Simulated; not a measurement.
## Al₃GaO₆ (β-Ga2O3 sites, Cm) by several functionals

All numbers come from an electronic-structure code. The cell comes from a prototype generator: it can be a known phase or a hypothetical one. No magnetic order is allowed.

Structure: a 10-atom cell of Al₃GaO₆ built on β-Ga2O3 (relaxed group Cm), at its r2SCAN minimum. Space group Cm (No. 8), monoclinic; conventional cell a = 11.948 Å, b = 2.948 Å, c = 5.664 Å, β = 103.8°, 9.69 Å³ an atom. Ga has 6 O at 1.93–2.06 Å; Al has 6 O at 1.88–2.01 Å; Al has 4 O at 1.76–1.79 Å; Al has 4 O at 1.76–1.80 Å; O has 2 Al at 1.76 Å and 1 Ga at 1.94 Å; O has 3 Al at 1.76–1.89 Å; O has 2 Al at 1.79–1.95 Å and 2 Ga at 2.06 Å; O has 3 Al at 1.80–2.01 Å and 1 Ga at 2.01 Å (further sites aren't listed).

```
CELL_PARAMETERS angstrom
5.97414 -1.47383 -0.00071
5.97414 1.47383 -0.00071
-1.34734 0.00000 5.50166
ATOMIC_POSITIONS crystal
Ga 0.65726 0.65726 0.31640
Al 0.34301 0.34301 0.68561
Al 0.08785 0.08785 0.79247
Al 0.90778 0.90778 0.20301
O 0.49034 0.49034 0.25458
O 0.50506 0.50506 0.74278
O 0.17539 0.17539 0.57562
O 0.82999 0.82999 0.43837
O 0.84160 0.84160 0.89100
O 0.16172 0.16172 0.10015
```

Gaps on the r2SCAN cell, each the least over its mesh and the special points:
```
  level  k mesh  gap (eV)      kind            edges  least direct gap (eV)        rough cost
    PBE   8×8×6      4.01  indirect  M₂–D (0.20) → Γ                   4.25   50 core-seconds
PBE+SOC   8×8×6      4.01  indirect  M₂–D (0.17) → Γ                   4.25    5 core-minutes
 r2SCAN   8×8×6      4.76  indirect  M₂–D (0.17) → Γ                   5.02  110 core-seconds
  HSE06   6×6×4      5.84  indirect  M₂–D (0.17) → Γ                   6.10   13 core-minutes
   PBE0   6×6×4      6.58  indirect  M₂–D (0.17) → Γ                   6.84   14 core-minutes
```
PBE: smearing of 0.02 eV; the others have fixed occupations.
Wave cutoffs: 420 eV, 500 eV (r2SCAN).
Points off the special ones are mesh points or PBE's searched band edges, reused at the other levels.
Costs come from shared machines and give only the order; PBE's includes the band path. The runs had 4 threads of Arm Neoverse V2, with other jobs on the host.

The HSE06 gap is indirect, 5.84 eV (M₂–D (0.17 of the way from M₂) to Γ), below the direct gap of 6.10 eV at Γ. Spin-orbit coupling changes the PBE gap by -0.002 eV, to 4.01 eV.

r2SCAN covers 41 % of the step from PBE to HSE06, while HSE06 needs about 7 times r2SCAN's rough cost (on a coarser mesh). For gaps to 0.1 eV, spin-orbit coupling (up to 0.01 eV here) can be left out. All these functionals give a gap of the same kind, indirect.

Only the levels marked +SOC include spin-orbit coupling.
